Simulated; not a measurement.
## Polymorphs of Sb3Pt

These are results of an electronic-structure code, DFT PBE, scalar-relativistic, plane waves, PAW, not measurements. All cells share a 420 eV cutoff and Γ-centred k meshes spaced at most about 0.3 Å⁻¹ (about 0.25 or finer for metals, 2π included). No spin polarisation.

The zero of energy is the elements' standard structures at the same level; no fitted shifts are applied.

All energies are static (0 K, no zero-point motion). Larger cells and other orderings weren't all tried, so the list isn't exhaustive. Spin–orbit coupling, which can matter for Pt and Sb, is left out.

Invented guesses were relaxed alike, and ends that match in structure were merged. ΔE counts from the first row. Coordination counts Sb atoms around Pt (those within 1.25 times the shortest such distance or 1.15 times the sum of covalent radii; a plus sign parts nearer from farther groups). The ends were matched against large subsets of the Crystallography Open Database and the Materials Project, so a missing match doesn't prove that a structure is unreported.

| # | reached from | type and space group | atoms | Å³/atom | coordination | ΔE (meV/atom) | gap on mesh (eV) | in databases |
| --- | --- | --- | --- | --- | --- | --- | --- | --- |
| 1 | Ni3Sn (D0_19) type (P6_3/mmc) | P6_3/mmc (No. 194) | 8 | 26.2 | Pt 6 | 0 | 0.00 | no match |
| 2 | Na3As type (P6_3/mmc) | P6_3/mmc (No. 194) | 8 | 25.3 | Pt 5+6 | 240 | 0.00 | no match |
| 3 | LaMg3 type (Fm-3m) | BiF3 (D0_3), Fm-3m (No. 225) | 4 | 23.4 | Pt 8+6 | 291 | 0.00 | no match |
| 4 | Cu3Au (L1_2) type (Pm-3m) | Cu3Au (L1_2), Pm-3m (No. 221) | 4 | 23.6 | Pt 12 | 302 | 0.00 | no match |

The lowest: Space group P6_3/mmc (No. 194), hexagonal, a = 8.062 Å, c = 3.730 Å. Sb has 2 Pt at 2.75 Å; Pt is surrounded by 6 Sb at 2.75 Å. Its energy over the elements is −0.05 eV/atom. A negative formation energy is needed for stability but isn't enough: competing phases decide. An observed structure of this formula, if there is one, may be missing.

```
CELL_PARAMETERS angstrom
8.06184 0.00000 0.00000
-4.03092 6.98176 0.00000
0.00000 0.00000 3.72982
ATOMIC_POSITIONS crystal
Sb 0.81160 0.62320 0.25000
Sb 0.18840 0.81160 0.75000
Sb 0.37681 0.18840 0.25000
Sb 0.18840 0.37681 0.75000
Sb 0.81160 0.18840 0.25000
Sb 0.62320 0.81160 0.75000
Pt 0.33333 0.66667 0.25000
Pt 0.66667 0.33333 0.75000
```

The second: Space group P6_3/mmc (No. 194), hexagonal, a = 5.050 Å, c = 9.152 Å. Sb on a site of symmetry -6m2 has 3 Pt at 2.92 Å and 6 Sb at 3.42 Å; Sb on a site of symmetry 3m is surrounded by 1 Pt at 2.78 Å, 3 Sb at 3.08 Å, 4 Sb at 3.42–3.59 Å and 3 Pt at 3.42 Å; Pt has 5 Sb at 2.78–2.92 Å and 6 Sb at 3.42 Å. Counting Sb atoms around Pt, the first has Pt 6 and the second has Pt 5+6. Cells relaxed within their symmetry can be saddle points. Some types were kept out of the candidates beforehand, so the set may lack a known form.
